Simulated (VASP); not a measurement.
Here is a VASP 6.6.1 calculation.

File INCAR:

```
PREC = Accurate
ENCUT = 400
EDIFF = 1E-7
ISMEAR = 0
SIGMA = 0.05
LREAL = Auto
LASPH = True
NELM = 60
ALGO = Fast
ISIF = 2
LWAVE = False
LCHARG = False
GGA = PE
IVDW = 12
NBANDS = 148
ISYM = 0
NCORE = 4
```

The input KPOINTS:

```
regular mesh
0
Gamma
  1 1 1
```

The input POSCAR:

```
Si49H20
1.0
    7.6805938572      7.6805938572      0.0000000000
   -7.6805938572      7.6805938572      0.0000000000
    0.0000000000      0.0000000000     23.4276500000
Si H
49 20
Direct
    0.7005149941      0.2994850059      0.4169282877
    0.7994850059      0.7005149941      0.4169282877
    0.0494850059      0.9505149941      0.4310142076
    0.2994850059      0.2005149941      0.4169282877
    0.9505149941      0.5494850059      0.4451001274
    0.2005149941      0.7994850059      0.4310142076
    0.4505149941      0.0494850059      0.4451001274
    0.5494850059      0.4505149941      0.4451001274
    0.8750000000      0.3750000000      0.3773276449
    0.8750000000      0.8750000000      0.3773276449
    0.1250000000      0.1250000000      0.3773276449
    0.3750000000      0.3750000000      0.3773276449
    0.1250000000      0.6250000000      0.3773276449
    0.3750000000      0.8750000000      0.3773276449
    0.6250000000      0.1250000000      0.3773276449
    0.6250000000      0.6250000000      0.3773276449
    0.0000000000      0.2500000000      0.3193726217
    0.0000000000      0.7500000000      0.3193726217
    0.2500000000      0.0000000000      0.3193726217
    0.5000000000      0.2500000000      0.3193726217
    0.2500000000      0.5000000000      0.3193726217
    0.5000000000      0.7500000000      0.3193726217
    0.7500000000      0.0000000000      0.3193726217
    0.7500000000      0.5000000000      0.3193726217
    0.8750000000      0.1250000000      0.2614175984
    0.8750000000      0.6250000000      0.2614175984
    0.1250000000      0.8750000000      0.2614175984
    0.3750000000      0.1250000000      0.2614175984
    0.1250000000      0.3750000000      0.2614175984
    0.3750000000      0.6250000000      0.2614175984
    0.6250000000      0.8750000000      0.2614175984
    0.6250000000      0.3750000000      0.2614175984
    0.7500000000      0.2500000000      0.2034625752
    0.7500000000      0.7500000000      0.2034625752
    0.0000000000      0.0000000000      0.2034625752
    0.2500000000      0.2500000000      0.2034625752
    0.0000000000      0.5000000000      0.2034625752
    0.2500000000      0.7500000000      0.2034625752
    0.5000000000      0.0000000000      0.2034625752
    0.5000000000      0.5000000000      0.2034625752
    0.8750000000      0.3750000000      0.1455075520
    0.8750000000      0.8750000000      0.1455075520
    0.1250000000      0.1250000000      0.1455075520
    0.3750000000      0.3750000000      0.1455075520
    0.1250000000      0.6250000000      0.1455075520
    0.3750000000      0.8750000000      0.1455075520
    0.6250000000      0.1250000000      0.1455075520
    0.6250000000      0.6250000000      0.1455075520
    0.2509434474      0.7490565526      0.5198180027
    0.9516281893      0.2983718107      0.1067115140
    0.7983718107      0.4516281893      0.1067115140
    0.9516281893      0.7983718107      0.1067115140
    0.7983718107      0.9516281893      0.1067115140
    0.2016281893      0.0483718107      0.1067115140
    0.0483718107      0.2016281893      0.1067115140
    0.4516281893      0.2983718107      0.1067115140
    0.2983718107      0.4516281893      0.1067115140
    0.2016281893      0.5483718107      0.1067115140
    0.0483718107      0.7016281893      0.1067115140
    0.4516281893      0.7983718107      0.1067115140
    0.2983718107      0.9516281893      0.1067115140
    0.7016281893      0.0483718107      0.1067115140
    0.5483718107      0.2016281893      0.1067115140
    0.7016281893      0.5483718107      0.1067115140
    0.5483718107      0.7016281893      0.1067115140
    0.3791136383      0.7826398652      0.5304470292
    0.1712921504      0.8147996604      0.5597410100
    0.2356018726      0.6165526874      0.5276910777
    0.0172289682      0.9827710318      0.4878166351
```

Potentials or basis: VASP PAW PBE potentials, release 64 (Si, H).

The run is started by

```sh
$ cat potpaw_PBE.64/Si/POTCAR potpaw_PBE.64/H/POTCAR > POTCAR
$ mpirun -np 8 vasp_gam > vasp.out
```

Task: Predict the band gap on the k mesh.

Result: 0.11 eV, direct.

Task: Estimate the dispersion energy per atom.

Result: -0.186 eV.

Forces on the atoms (eV/Å):
```
Si  -0.394  0.002 -0.623
Si   0.868 -0.151 -0.334
Si  -0.467  0.006 -1.913
Si   0.872  0.151 -0.333
Si   0.648 -0.036 -0.855
Si   0.859 -0.003 -2.093
Si   0.644  0.039 -0.860
Si  -0.804 -0.001 -0.771
Si  -0.380  1.156  0.715
Si   0.103  0.884  0.208
Si   0.101 -0.887  0.210
Si   0.289  1.079  0.645
Si  -1.335 -0.391  0.839
Si  -1.327  0.390  0.838
Si  -0.381 -1.160  0.714
Si   0.287 -1.077  0.643
Si  -0.075 -0.048  0.362
Si   0.487 -0.185 -0.521
Si   0.486  0.186 -0.519
Si   0.038 -0.010 -0.457
Si  -0.070  0.068  0.412
Si  -0.070 -0.067  0.411
Si  -0.076  0.049  0.362
Si   0.038  0.010 -0.458
Si   0.052  0.000  0.005
Si   0.063  0.041  0.016
Si  -0.286 -0.001 -0.090
Si   0.064 -0.041  0.016
Si   0.008  0.003  0.045
Si   0.034  0.000  0.024
Si   0.009 -0.004  0.045
Si  -0.249  0.000  0.002
Si  -0.054  0.000 -0.138
Si   0.100 -0.067 -0.157
Si   0.097  0.001 -0.175
Si   0.101  0.067 -0.158
Si  -0.105  0.009 -0.132
Si  -0.080  0.000 -0.171
Si  -0.105 -0.009 -0.132
Si   0.089  0.000 -0.159
Si   0.080  0.010  0.091
Si  -0.112  0.028  0.084
Si  -0.112 -0.028  0.084
Si  -0.115 -0.001  0.082
Si   0.083  0.016  0.089
Si   0.083 -0.015  0.089
Si   0.079 -0.010  0.091
Si  -0.115  0.000  0.082
Si   0.279 -0.008  0.771
H   -0.270 -0.008  0.044
H    0.266 -0.002  0.065
H   -0.270 -0.007  0.063
H    0.279 -0.021  0.029
H   -0.270  0.007  0.064
H    0.279  0.021  0.029
H   -0.267 -0.002  0.064
H    0.285 -0.007  0.033
H   -0.276  0.014  0.045
H    0.271 -0.008  0.061
H   -0.276 -0.014  0.045
H    0.271  0.008  0.061
H   -0.270  0.008  0.044
H    0.266  0.002  0.065
H   -0.267  0.002  0.064
H    0.285  0.007  0.033
H    0.323  0.538  0.169
H   -0.430 -0.049  0.505
H    0.405 -0.487  0.131
H   -0.566  0.000  1.459
```

Timing: the PBE+D3(BJ) single point behind this (69 atoms in its input) took 1.7 min (wall time) on 8 MPI ranks of Intel Xeon 6975P-C (Granite Rapids). The host was shared, so the time is rough.
